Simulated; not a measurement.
## Ta$_{2}$H from its elements: all-electron against pseudopotential results

```
CELL_PARAMETERS angstrom
1.71172 -2.38763 0.00000
1.71172 2.38763 0.00000
0.00000 0.00000 4.79539
ATOMIC_POSITIONS crystal
Ta 0.00000 0.50000 0.26437
Ta 0.50000 0.00000 0.73563
H 0.00000 0.00000 0.00000
```

The cell comes from a relaxation on PAW files under the same functional, begun from a database entry that needn't be the ground state.

Computed with an electronic-structure code; functional PBE, scalar-relativistic. Settings: a Γ-centred 13×13×8 k mesh, Fermi–Dirac smearing of 0.05 eV, no spin polarisation. Methods: LAPW: all electrons, basis error target 0.5 meV/atom; PAW: frozen-core files, cutoff 420 eV.

The elements are taken as H H2 gas, Ta bcc, each relaxed on PAW files under the same functional and computed by the same method as the compound; zero-point and thermal terms are left out.

Spin–orbit coupling is left out, which matters for the heavy atoms.

Task: What is the formation energy by LAPW, and how far do the other methods lie from it?

Result: -0.155 eV/atom; PAW -0.8 meV/atom. The compound is bound against these elements; other compounds of the system weren't compared.

Task: Give the LAPW value for one formula unit in kJ/mol.

Result: -0.155 eV/atom × 3 atoms × 96.485 kJ/(mol·eV) = -44.9 kJ/mol, at zero temperature and without zero-point motion.

Cost: of two timed runs behind this (inputs of 3 atoms), the shorter took 9.1 s of wall time and the longer 2.7 min, on one thread of Intel Xeon 6975P-C (Granite Rapids). Launch command: `dft run input.yaml --threads 1 --pin off --max-ram 3072MiB --backend cpu --events-out ev --progress --plain --runs-dir out`. The hosts were shared with other jobs. The program was a development build.
